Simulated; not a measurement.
## Al$_{2}$HgSe$_{4}$: reading a single point

```
CELL_PARAMETERS angstrom
0.00000 5.79893 0.00000
5.79893 0.00000 0.00000
2.89947 2.89947 -5.42065
ATOMIC_POSITIONS crystal
Al 0.50000 0.50000 0.00000
Hg 0.00000 0.00000 0.00000
Al 0.75000 0.25000 0.50000
Se 0.39700 0.41700 0.72600
Se 0.58300 0.12300 0.27400
Se 0.87700 0.85700 0.72600
Se 0.14300 0.60300 0.27400
```

Single point with PBE, no spin polarisation. Cutoff 420 eV, PAW datasets, 5×5×5 Γ-centred k mesh, methfessel-paxton filling (width 0.0296 eV).

Q: Is there a gap, and of what kind?

A: The gap is 1.51 eV, direct at the points sampled.

Q: Is it stable against the elements?

A: -0.69 eV an atom against the elements' usual phases (free molecules for gases, crystals otherwise, with no correction for O₂ or N₂), so it is bound against them; other compounds may still compete. Relaxing would lower it.

Q: Which atom feels the largest force, and which way?

A: The largest is on Se4 (and as large on other atoms): 0.47 eV/Å, components (-0.23, 0.22, 0.35). It makes 117° with the line to a nearest neighbour, Al1 at 2.40 Å.

Q: Give the Bader charges.

A: Bader charges in e: Al +2.06 to +2.12, Hg +0.37, Se -1.14. In the mean Al gives up most and Se takes most.

Origin: a known structure type with other elements, at an estimated volume, so it need not be a known compound. Caveats: no spin-orbit coupling, which can shift this gap by tenths of an eV.

Time and hardware: the run behind this (7 atoms in its input) took 2.2 min on one thread (processor not recorded). The program was a development build.
